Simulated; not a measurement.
All numbers below come from an electronic-structure code, DFT PBE, scalar-relativistic, plane waves, PAW. Settings: cutoff 420 eV, Γ-centred meshes spaced at most about 0.3 Å⁻¹, and about 0.25 Å⁻¹ or finer for metals (2π included), Gaussian smearing. No spin polarisation.

These are static total energies at zero pressure.

Task: Order these relaxed structures of Al4GaRu2 by energy, lowest first, with the energy over the lowest of them.
A.

Space group C2/m (No. 12). a = 6.740 Å, b = 7.531 Å, c = 4.382 Å, α = 90.00°, β = 93.05°, γ = 90.00°
```tsv
atom	site	symmetry	x	y	z
Al	8j	1	0.6597	0.3150	0.2561
Ga	2b	2/m	0.5000	0.0000	0.0000
Ru	4i	m	0.8373	0.0000	0.2423
```

B.

Space group P4/mmm (No. 123). a = 6.049 Å, b = 6.049 Å, c = 2.945 Å, α = 90.00°, β = 90.00°, γ = 90.00°
```
atom  site  symmetry       x       y       z
  Al    4j      m.2m  0.7337  0.7337  0.0000
  Ga    1b     4/mmm  0.0000  0.0000  0.5000
  Ru    2e      mmm. 0.5000  0.0000  0.5000
```

C.

Space group P4/mbm (No. 127). a = 8.690 Å, b = 8.690 Å, c = 2.837 Å, α = 90.00°, β = 90.00°, γ = 90.00°
```json
{"atom": "Al", "site": "8i", "symmetry": "m..", "x": "0.7947", "y": "0.0649", "z": "0.0000"}
{"atom": "Ga", "site": "2d", "symmetry": "m.mm", "x": "0.5000", "y": "0.0000", "z": "0.0000"}
{"atom": "Ru", "site": "4h", "symmetry": "m.2m", "x": "0.6784", "y": "0.8216", "z": "0.5000"}
```

Result: A (0 meV/atom), B (152 meV/atom), C (169 meV/atom). Counting all near atoms (those within 1.25 times the shortest distance at each site; a plus sign parts nearer from farther groups): A has Al 11, Ga 2+8, Ru 9+1; B has Al 12, Ga 14, Ru 8+4; C has Al 10, Ga 10, Ru 12. All come from invented guesses.

The k mesh leaves some 4 meV/atom of noise in the energy of each metallic cell. Cells relaxed within their symmetry can be saddle points. Some types were kept out of the candidates beforehand, so the set may lack a known form.
